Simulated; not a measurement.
## Which functional gives which lattice for GdIn?

Starting cell:

```
Gd In
1.0
     3.83000    0.00000    0.00000
     0.00000    3.83000    0.00000
     0.00000    0.00000    3.83000
Gd In
1 1
Direct
  0.00000 0.00000 0.00000
  0.50000 0.50000 0.50000
```

Plane waves and PAW, scalar-relativistic (no spin–orbit coupling), 8×8×8 k-mesh. Spin-polarised, started with parallel moments of up to 8.0 μB. In the setting of the table the starting cell (space group Pm-3m) has 3.830 × 3.830 × 3.830 Å. Each functional was followed to zero pressure by scaling the cell, shape and atoms held, then fitted over four more volumes within ±4 % of it.

**Question.** Order the functionals by equilibrium volume, smallest first.
A. PBEsol +U (Gd: 6.0 eV)
B. r2SCAN +U (Gd: 4.0 eV)
C. rPW86-PBE + rVV10 +U (Gd: 6.0 eV)
D. LDA +U (Gd: 6.0 eV)
E. r2SCAN + rVV10 +U (Gd: 4.0 eV)

**Answer.** D (25.24 Å³/atom), A (26.22 Å³/atom), E (27.02 Å³/atom), B (27.48 Å³/atom), C (27.83 Å³/atom).

**Question.** What are the cells and stiffnesses?

**Answer.** 
```
                       functional  V0 (Å³/atom)                     cell  B0 (GPa)  B′ from the pressures               gap on the mesh  largest moment in an atom's sphere (μB)  cutoff (eV)
              LDA +U (Gd: 6.0 eV)         25.24  3.696 × 3.696 × 3.696 Å        68                    4.8  zero (metallic on this mesh)                                     7.13          420
           PBEsol +U (Gd: 6.0 eV)         26.22  3.743 × 3.743 × 3.743 Å        61                      –  zero (metallic on this mesh)                                     7.16          420
   r2SCAN + rVV10 +U (Gd: 4.0 eV)         27.02  3.781 × 3.781 × 3.781 Å        61                      –  zero (metallic on this mesh)                                     7.38          500
           r2SCAN +U (Gd: 4.0 eV)         27.48  3.802 × 3.802 × 3.802 Å        60                    3.3  zero (metallic on this mesh)                                     7.39          500
rPW86-PBE + rVV10 +U (Gd: 6.0 eV)         27.83  3.818 × 3.818 × 3.818 Å        55                      –  zero (metallic on this mesh)                                     7.23          420
```

The volumes span 10.3 %, from LDA +U (Gd: 6.0 eV) to rPW86-PBE + rVV10 +U (Gd: 6.0 eV), and the stiffness falls as the cell grows. B′ is left blank where a third-order fit to these five points leaves it in doubt. Adding rVV10 to r2SCAN pulls the cell in by 1.7 %.

Caveats: filled bands differ between k-points; not tested for a lower state; only parallel moments were run, and the real order may differ; state of the open shells carried from another run; the cell was built on a prototype listed for this compound, which may not be its ambient form.

Points behind the fit for LDA +U (Gd: 6.0 eV):

```tsv
V (Å³/atom)	E − Emin (meV/atom)	P (GPa)
24.227	9.31	3.07
24.732	2.25	1.46
25.237	0.00	0.01
25.741	2.10	-1.29
26.246	8.01	-2.42
```

Cost: 32 of the runs behind this (inputs of 2 atoms) took 2.7 to 25 s of wall time each (median 7.5 s), on 4 threads of Intel Xeon Platinum 8259CL (Skylake/Cascade Lake). Of these: PBE+U single point (2 runs), 2.7 to 4.7 s each; LDA+U single point (6 runs), 3.8 to 7.6 s each; PBEsol+U single point (6 runs), 5.5 to 9.4 s each; r2SCAN+U single point (6 runs), 13 to 18 s each. Launch command: `dft run input.yaml --threads 4 --pin off --max-ram 6144MiB --backend cpu --events-out ev --progress --plain --runs-dir out`. Each time covers all that its run computed. The hosts were shared, so the times are rough. The program was a development build.
